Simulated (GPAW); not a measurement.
PtRh in GPAW: convergence with density grid spacing (A)

PtRh:

```xyz
2
Lattice="0.0000 2.5833 2.5833 2.5833 0.0000 2.5833 2.5833 2.5833 0.0000" Properties=species:S:1:pos:R:3 pbc="T T T"
Rh    2.5833    2.5833    2.5833
Pt    0.0000    0.0000    0.0000
```

The cell was built by a generator and needn't be a form met in nature.

```yaml
Program: GPAW 26.7.0
Task: convergence study
Functional: PBEsol
Potentials_or_basis: PAW data sets generated in the run's folder for this functional
Cutoff: 600 eV
Basis: pw
Grid_spacing: 0.24 Å
k_mesh: 9 × 9 × 9
Occupations: fermi-dirac, width 0.05 eV
Spin: no spin polarisation
```

These are the settings of the first run; the series varies density grid spacing (A), with any setting tied to it.

Hardware: 1 thread of Arm Neoverse V2 (shared host).

**Question.** The values tried are 0.24, 0.2, 0.17, 0.15, 0.13, 0.11, 0.09, loosest first. From which on does the energy stay within 1 meV/atom of the tightest run that finished?

**Answer.** From 0.2 on.

| density grid spacing (A) | energy less the tightest run, at zero smearing (meV/atom) | SCF cycles | CPU time (s) | peak memory (GiB) |
| --- | --- | --- | --- | --- |
| 0.24 | -1.22 | 10 | 19 | 0.16 |
| 0.2 | -0.35 | 10 | 22 | 0.16 |
| 0.17 | -0.16 | 10 | 34 | 0.18 |
| 0.15 | -0.13 | 10 | 33 | 0.18 |
| 0.13 | -0.06 | 10 | 57 | 0.22 |
| 0.11 | -0.02 | 10 | 87 | 0.26 |
| 0.09 | 0.00 | 10 | 140 | 0.36 |

The tightest run that finished is the yardstick and may itself not be fully converged.

The run has no spin-orbit coupling, so splittings on Pt are missing.
